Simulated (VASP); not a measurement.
NdS:

```xyz
2
Lattice="1.4481 0.8360 4.6202 -1.4481 0.8360 4.6202 0.0000 -1.6721 4.6202" Properties=species:S:1:pos:R:3 pbc="T T T"
Nd    0.0000    0.0000    6.9304
S     0.0000    0.0000    0.0000
```

The cell comes from a database or a generator and needn't be the stable form of this composition.

Base run:

| Quantity | Value |
| --- | --- |
| Program | VASP 6.6.1 |
| Functional | PBE |
| Potentials or basis | VASP PAW PBE potentials, release 64 (Nd, S) |
| Cutoff | 520 eV |
| k mesh | 8 × 8 × 8 |
| Occupations | gaussian, width 0.05 eV |
| Spin | collinear spin, ferromagnetic start |
| Starting moments | [3.0, 0.0] μB |

Its results: band gap on the k mesh none (metal or under the smearing width); pressure 23.4 GPa; net moment 3.44 μB per cell; site moments Nd +3.09; S -0.07 μB.

**Question.** The run is repeated on the same cell with these changes: further incar settings from ALGO = Normal; EDIFF = 1e-06; NBANDS = 21 to ALGO = Normal; EDIFF = 1e-07; NBANDS = 21; hubbard terms from none to Nd f U = 2 eV. What comes out?

**Answer.** Band gap on the k mesh none (metal or under the smearing width); pressure 30.5 GPa; net moment 3.62 μB per cell; site moments Nd +3.26; S -0.07 μB.

Caveats: the magnetic or orbital state may not be the lowest; spin-orbit coupling is left out, which moves the levels of the heavy elements; so large a pressure means that the cell lies far from this level's equilibrium, or that cutoff or potentials fall short (some runs); without U or exact exchange the f levels are misplaced, which can close gaps and shift moments and volumes (some runs); the pressure on the cell as given is tens of GPa (some runs).

Wall times with 2 atoms in the input: PBE single point, 3.4 min; PBE+U single point, 5.4 min. They ran on one MPI rank of AMD EPYC 9R45 (Zen 5). Launch command: `mpirun -np 1 vasp_std > vasp.out`. Each time covers all that its run computed. The hosts were shared with other jobs.
